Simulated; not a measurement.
A Ti$_{5}$Si$_{5}$N$_{9}$ cell: a random packing after short dynamics, relaxed.

```yaml
crystal:
  lattice:
    - [5.46670, -0.10134, 0.18918]
    - [-0.07195, 6.95978, -0.44504]
    - [0.17750, -0.43812, 5.73104]
  atoms:
    - { symbol: Ti, position: [0.51629, 0.95416, 0.62225] }
    - { symbol: Ti, position: [0.80253, 0.34001, 0.20447] }
    - { symbol: Ti, position: [0.86492, 0.75544, 0.22792] }
    - { symbol: Ti, position: [0.50569, 0.34287, 0.83781] }
    - { symbol: Ti, position: [0.82505, 0.63545, 0.68945] }
    - { symbol: N, position: [0.06152, 0.08369, 0.20873] }
    - { symbol: N, position: [0.03103, 0.55245, 0.37890] }
    - { symbol: N, position: [0.73688, 0.27793, 0.55613] }
    - { symbol: N, position: [0.88207, 0.90602, 0.58174] }
    - { symbol: N, position: [0.43022, 0.33240, 0.19714] }
    - { symbol: N, position: [0.78567, 0.52835, 0.98451] }
    - { symbol: N, position: [0.20254, 0.15140, 0.73684] }
    - { symbol: N, position: [0.55427, 0.69400, 0.42357] }
    - { symbol: N, position: [0.68023, 0.10733, 0.95462] }
    - { symbol: Si, position: [0.97646, 0.99019, 0.89859] }
    - { symbol: Si, position: [0.99232, 0.12921, 0.51584] }
    - { symbol: Si, position: [0.32738, 0.56572, 0.27156] }
    - { symbol: Si, position: [0.33511, 0.71812, 0.91209] }
    - { symbol: Si, position: [0.41635, 0.06941, 0.18294] }
```

Computed with an electronic-structure code, DFT PBE, scalar-relativistic, plane waves, PAW.

Plane waves to 420 eV, a k mesh through Γ of 6×5×6 on the computed 19-atom cell and Gaussian smearing (0.10 eV); no spin polarisation.

Describe its local order.

Counting as bonded all pairs within 1.2 times the summed covalent radii, but none from a metal cation to another cation:

```
atom → neighbour mean count mean length (Å) spread (Å)
          N → Si        1.56             1.82        0.09
          N → Ti        2.89             2.15        0.17
          Si → N        2.80             1.82        0.09
         Si → Si        0.80             2.49        0.04
          Ti → N        5.20             2.15        0.17
```

Angles between all pairs of such bonds at an atom (mean ± spread): 107 ± 25° at N, 100 ± 30° at Si, 102 ± 30° at Ti.

Does it have a gap?

It has no gap on the mesh. Levels at Γ next to the Fermi level (eV from it): -2.21, -1.97, -1.61, -1.13, -0.93, -0.56, 0.21, 0.55, 0.60, 0.64, 0.86, 0.97. It lies 0.73 eV/atom below the elements' standard states (static lattices, no corrections for gases).

Spin polarisation was left out, and a magnetic state may lie lower.

Cost: 2 runs of about 22 core-minutes in all (earlier runs that led there not counted), on Intel Xeon Processor @ 2.50GHz (Skylake/Cascade Lake) (shared hosts).